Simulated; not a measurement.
Theory: DFT PBE, scalar-relativistic, plane waves, PAW. Settings: cutoff 420 eV, Γ-centred meshes spaced at most about 0.3 Å⁻¹, and about 0.25 Å⁻¹ or finer for metals (2π included), Gaussian smearing. No spin polarisation.

These are static total energies at zero pressure.

**Question.** Which of these relaxed structures of Sn4P is the lowest in energy?
A.

```
CELL_PARAMETERS angstrom
-2.24052 2.24052 6.97930
2.24052 -2.24052 6.97930
2.24052 2.24052 -6.97930
ATOMIC_POSITIONS crystal
Sn 0.63663 0.13663 0.50000
Sn 0.13663 0.63663 0.50000
Sn 0.36337 0.86337 0.50000
Sn 0.86337 0.36337 0.50000
P 0.50000 0.50000 0.00000
```

B.

```
CELL_PARAMETERS angstrom
4.08215 0.00000 0.00000
-2.04107 3.53524 0.00000
0.00000 0.00000 9.33693
ATOMIC_POSITIONS crystal
Sn 0.66667 0.33333 0.83390
Sn 0.33333 0.66667 0.16610
Sn 0.66667 0.33333 0.40187
Sn 0.33333 0.66667 0.59813
P 0.00000 0.00000 0.00000
```

**Answer.** B. The other, A, lies 147 meV/atom higher. Forms: B P-3m1; A I4/mmm. Counting Sn atoms around P (those within 1.25 times the shortest such distance or 1.15 times the sum of covalent radii; the shortest distance is added where it is long for a bond): B has P 6; A has P 8 from 2.9 Å. Both come from invented guesses. Even the lowest of the cells shown lies +0.05 eV/atom against the elements.

Cells relaxed within their symmetry can be saddle points. Some structure types and database cells were kept out of the candidates from the start, so a known form may be missing.
